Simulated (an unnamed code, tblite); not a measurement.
# SrGe2Se3 with GFN1-xTB from a Python script

These are simulated results from tblite 0.8.0, not measurements. The cell was built from a prototype and was relaxed with r2SCAN in plane waves (unnamed code). It may be hypothetical. All runs are without spin polarisation.

Space group Immm (No. 71), orthorhombic; a = 4.133 Å, b = 5.890 Å, c = 12.538 Å in the conventional setting, 25.44 Å³ an atom. Around Ge lie 6 Se at 2.81–2.95 Å; around Se lie 4 Ge at 2.81–2.95 Å and 2 Sr at 3.08 Å; around Sr lie 6 Se at 2.95–3.08 Å; around Se lie 4 Ge at 2.94 Å and 2 Sr at 2.95 Å.

tblite solves periodic systems at the zone centre alone, so the script builds a cluster of 2×2×1 conventional cells (48 atoms), which folds in a coarse mesh of k points.

run.py reads:

```python
import json
from ase import Atoms
from ase.build import make_supercell
from ase.units import Bohr, GPa, Hartree
from tblite.interface import Calculator

atoms = Atoms(['Ge', 'Se', 'Ge', 'Se', 'Sr', 'Se'],
              cell=[[-2.06661449, 2.94507029, 6.26879097], [2.06661449, -2.94507029, 6.26879097], [2.06661449, 2.94507029, -6.26879097]],
              scaled_positions=[[0.33337255, 0.33337255, 0.0], [0.818022969, 0.318022969, 0.5], [0.66662745, 0.66662745, 0.0], [0.181977031, 0.681977031, 0.5], [0.0, 0.0, 0.0], [0.5, 0.0, 0.5]],
              pbc=True)
cluster = make_supercell(atoms, [[0, 2, 2], [2, 0, 2], [1, 1, 0]])
calc = Calculator('GFN1-xTB', cluster.numbers, cluster.positions / Bohr, lattice=cluster.cell[:] / Bohr, periodic=cluster.pbc)
calc.set('temperature', 0.02 / Hartree)
calc.set('max-iter', 150)
res = calc.singlepoint()
levels = res.get('orbital-energies') * Hartree
nv = round(res.get('orbital-occupations').sum() / 2)
cells = len(cluster) // len(atoms)
out = {'energy_per_cell': res.get('energy') * Hartree / cells, 'homo': levels[nv - 1], 'lumo': levels[nv],
       'stress': (-res.get('virial') * Hartree / cluster.get_volume() / GPa).tolist(), 'charges': res.get('charges')[:len(atoms)].tolist(), 'electrons': 2 * nv / cells}
json.dump(out, open('results.json', 'w'))
for key, value in out.items():
    print(key, value)
```

Command: `python run.py`.

Output:

```
------------------------------------------------------------
  cycle        total energy    energy error   density error
------------------------------------------------------------
      1     -113.3216271008  -1.1299723E+02   5.5930728E-01
      2      85.31660091701   1.9863823E+02   4.7671906E-01
      3      11865.24536894   1.1779929E+04   4.0631905E+00
      4      8653.423904505  -3.2118215E+03   3.2343516E+00
      5     -103.7898869502  -8.7572138E+03   2.2001618E-01
      6     -35.66202651150   6.8127860E+01   3.3094373E-01
      7      121.4880648049   1.5715009E+02   4.8942660E-01
      8     -105.9856473191  -2.2747371E+02   1.3803206E-01
      9     -111.0860768386  -5.1004295E+00   6.7153599E-02
     10     -113.1612734362  -2.0751966E+00   3.8718021E-02
     11     -113.5976088751  -4.3633544E-01   2.1506169E-02
     12     -112.6693883096   9.2822057E-01   3.2359194E-02
     13     -113.4698112059  -8.0042290E-01   1.4621642E-02
     14     -113.5907249025  -1.2091370E-01   1.7031535E-02
     15     -112.9648956392   6.2582926E-01   2.7682826E-02
     16     -111.7235346489   1.2413610E+00   4.2391902E-02
     17     -111.5640792420   1.5945541E-01   4.3927028E-02
     18     -111.5217313054   4.2347937E-02   4.4341110E-02
     19     -112.1548534798  -6.3312217E-01   3.7359695E-02
     20     -112.7007929364  -5.4593946E-01   3.0092292E-02
     21     -113.0990168715  -3.9822394E-01   2.3455578E-02
     22     -113.4410284914  -3.4201162E-01   1.5680723E-02
     23     -113.5726822794  -1.3165379E-01   1.1333506E-02
     24     -113.6922770627  -1.1959478E-01   4.5407719E-03
     25     -113.7107569788  -1.8479916E-02   1.9448236E-03
     26     -113.7138603743  -3.1033956E-03   9.1447939E-04
     27     -113.7145942701  -7.3389577E-04   3.5604150E-04
     28     -113.7147119629  -1.1769280E-04   7.9434864E-05
     29     -113.7147007353   1.1227565E-05   1.0214804E-04
     30     -113.7147076612  -6.9258924E-06   6.4005834E-05
     31     -113.7147096453  -1.9840680E-06   4.7094460E-05
     32     -113.7147105265  -8.8122572E-07   3.8058850E-05
     33     -113.7147115841  -1.0575401E-06   2.2347362E-05
     34     -113.7147120856  -5.0157568E-07   6.3597292E-06
------------------------------------------------------------

energy_per_cell -386.79186590152005
homo 47.72033245463556
lumo 48.72085617388483
stress [[-4.729694394739002, -0.002905664441320021, 0.0008908749617055106], [-0.002905664441320018, -3.9330046918994976, -0.0015382190417388018], [0.0008908749617055106, -0.001538219041738832, -9.070754848231307]]
charges [0.49417425726168374, -0.6044460498261662, 0.4931232057340881, -0.6049930907952611, 0.8698991641908866, -0.6530703789891444]
electrons 28.0
```

The cycle table is in hartree for the whole cluster, and the lines after it are in eV (the energy for one cell). The printed stress is in GPa and positive in compression, and the pressure is its mean diagonal.

GFN1-xTB gives a gap of 1.00 eV. On the same cell, plane-wave PBE (unnamed code, 8×8×8 k points and the special points) gives a gap of 0.93 eV and r2SCAN a gap of 1.02 eV; on shared hosts these took about 43 and 81 core-seconds on the 6-atom cell. Semilocal gaps usually lie below measured ones. xTB was fitted to molecules, so gaps, charges and pressures of solids can be far off, and the gap also depends on the size of the cluster.

The same script was run on cells scaled at fixed shape and fractional coordinates:

| volume (Å³/atom) | energy (meV/atom) | pressure (GPa, positive in compression) | gap (eV) |
| --- | --- | --- | --- |
| 22.38 | -54.4 | 1.10 | 0.99 |
| 23.91 | -44.0 | -3.07 | 0.99 |
| 25.44 | 0.0 | -5.91 | 1.00 |
| 26.96 | 58.4 | -6.54 | 1.01 |
| 28.49 | 137.6 | -9.26 | 1.02 |

The pressure crosses zero near 22.8 Å³/atom, but the curve is too rough for a fit.

xTB was fitted mostly to molecules, and a small cluster samples few k points, so gaps, pressures and kinks along a curve can be far from a solid's.

The runs are scalar-relativistic, without spin-orbit coupling.
